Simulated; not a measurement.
KNaBr2 as one 4-atom ordering (R-3m) on the rocksalt lattice at its r2SCAN geometry, run at 2 levels of theory. The calculation is non-magnetic, and the structure need not be a phase that has been made.

The PBE+SOC input:
```yaml
crystal:
  lattice:
    - [2.2092103926, 1.2754882149, 7.320298005]
    - [-2.2092103926, 1.2754882149, 7.320298005]
    - [0.0, -2.5509764297, 7.320298005]
  atoms:
    - { symbol: Na, position: [1.0, 0.0, 0.0] }
    - { symbol: K, position: [0.5, 0.5, 0.5] }
    - { symbol: Br, position: [0.2587245871, 0.2587245871, 0.2587245871] }
    - { symbol: Br, position: [0.7412754129, 0.7412754129, 0.7412754129] }
kpoints:
  mp_grid: { grid: [8, 8, 8] }
  band_path:
    path:
      - [0.0, 0.0, 0.0]
      - [0.5, 0.5, 0.5]
      - [0.8130936311, 0.1869063689, 0.5]
      - [0.5, -0.1869063689, 0.1869063689]
      - [0.5, 0.0, 0.0]
      - [0.3434531844, -0.3434531844, 0.0]
      - [0.6565468156, 0.0, 0.3434531844]
      - [0.5, 0.0, 0.5]
    npoints: 1
hamiltonian:
  xc: pbe
scf:
  occupations: { method: fixed }
  n_extra_bands: 10
magnetization:
  noncollinear: true
  spin_orbit: true
output:
  forces: true
  stress: true
  eigenvalues: true
```

Main results, then, where recorded, the levels near the gap in eV from the Fermi energy (columns number the bands from 0), one row a point of the path (Γ, T, H₂, H₀, L, S₀, S₂, F):
```
Crystal: 4 atoms, lattice volume = 123.764 Å³
Symmetry: 12 space group operations + 12 with time reversal
Magnetic group: BNS 166.98 (UNI 1328)
```
```
Basis set: ecut = 420 eV, 2437 PW (Γ), FFT grids on a1−a3, a2−a3, a3
k-points: 65 of 512
SCF converged after 8 iterations
Free energy (F): -8597.961799 eV
Fermi energy:    1.499272 eV
--- Forces (eV/Å), atoms counted from 1 ---
  atom   1  Na      0.00000      0.00000      0.00000
  atom   2  K       0.00000      0.00000      0.00000
  atom   3  Br      0.00000      0.00000    -0.00174
  atom   4  Br      0.00000      0.00000      0.00174
--- Stress (GPa, compression-positive) ---
        0.772335       0.000000       0.000000
        0.000000       0.772335       0.000000
        0.000000       0.000000       0.755344
  P = ⅓ Tr σ = 0.7667 GPa (7.667 kbar)
```
```tsv
band_26	band_27	band_28	band_29	band_30	band_31	band_32	band_33	band_34	band_35	band_36	band_37
-0.323	-0.323	-0.004	-0.004	0.000	0.000	4.094	4.094	6.190	6.190	7.318	7.318
-0.391	-0.391	-0.183	-0.183	-0.155	-0.155	5.393	5.393	5.518	5.518	6.792	6.792
-0.910	-0.910	-0.528	-0.528	-0.436	-0.436	6.881	6.881	6.983	6.983	7.594	7.594
-0.910	-0.910	-0.528	-0.528	-0.436	-0.436	6.881	6.881	6.983	6.983	7.594	7.594
-0.640	-0.640	-0.640	-0.640	-0.314	-0.314	6.284	6.284	6.828	6.828	7.391	7.391
-0.918	-0.918	-0.541	-0.541	-0.443	-0.443	6.892	6.892	7.106	7.106	7.567	7.567
-0.918	-0.918	-0.541	-0.541	-0.443	-0.443	6.892	6.892	7.106	7.106	7.567	7.567
-0.618	-0.618	-0.486	-0.486	-0.329	-0.329	5.941	5.941	6.265	6.265	6.491	6.491
```

The PBE+SOC gap is direct at Γ: 4.09 eV.

**Question.** Another run on the same cell gave
```
Basis set: ecut = 500 eV, 3099 PW (Γ), FFT grids on a1−a3, a2−a3, a3
k-points: 65 of 512
SCF converged after 6 iterations
Free energy (F): -8624.341274 eV
Fermi energy:    0.934497 eV
--- Forces (eV/Å), atoms counted from 1 ---
  atom   1  Na      0.00000      0.00000      0.00000
  atom   2  K       0.00000      0.00000      0.00000
  atom   3  Br      0.00000      0.00000      0.00059
  atom   4  Br      0.00000      0.00000    -0.00059
--- Stress (GPa, compression-positive) ---
       -0.001774       0.000000       0.000000
        0.000000      -0.001774       0.000000
        0.000000       0.000000      -0.002911
  P = ⅓ Tr σ = -0.0022 GPa (-0.022 kbar)
```
```tsv
band_13	band_14	band_15	band_16	band_17	band_18
-0.008	-0.008	0.000	4.956	6.951	8.101
-0.187	-0.150	-0.150	6.281	6.326	7.524
-0.775	-0.389	-0.342	7.602	7.720	8.620
-0.775	-0.389	-0.342	7.602	7.720	8.620
-0.566	-0.426	-0.244	6.998	7.678	8.283
-0.785	-0.406	-0.344	7.615	7.838	8.586
-0.785	-0.406	-0.344	7.615	7.838	8.586
-0.455	-0.343	-0.303	6.614	7.011	7.476
```
Which level of theory and mesh gave it?

**Answer.** It is r2SCAN, on 8×8×8; the blocks that differ from the first input, but for the band path:
```yaml
hamiltonian:
  xc: r2scan
scf:
  occupations: { method: fixed }
  n_extra_bands: 5
```
(magnetization left out)
The r2SCAN gap is direct at Γ: 4.96 eV. The mean stress is close to zero (0.00 GPa).

Totals of different functionals, or with and without spin-orbit coupling, can't be compared.

Only the levels marked +SOC include spin-orbit coupling.

Run times: 5 timed runs behind this (inputs of 4 atoms) needed 7.5 to 38 s of wall time each (median 12 s), on 2 threads (processor not recorded). Of these: PBE band structure, 7.5 s; PBE relaxation, 9.6 s; r2SCAN single point, 12 s; r2SCAN relaxation, 28 s. Each time covers all that its run computed. The program was a development build.
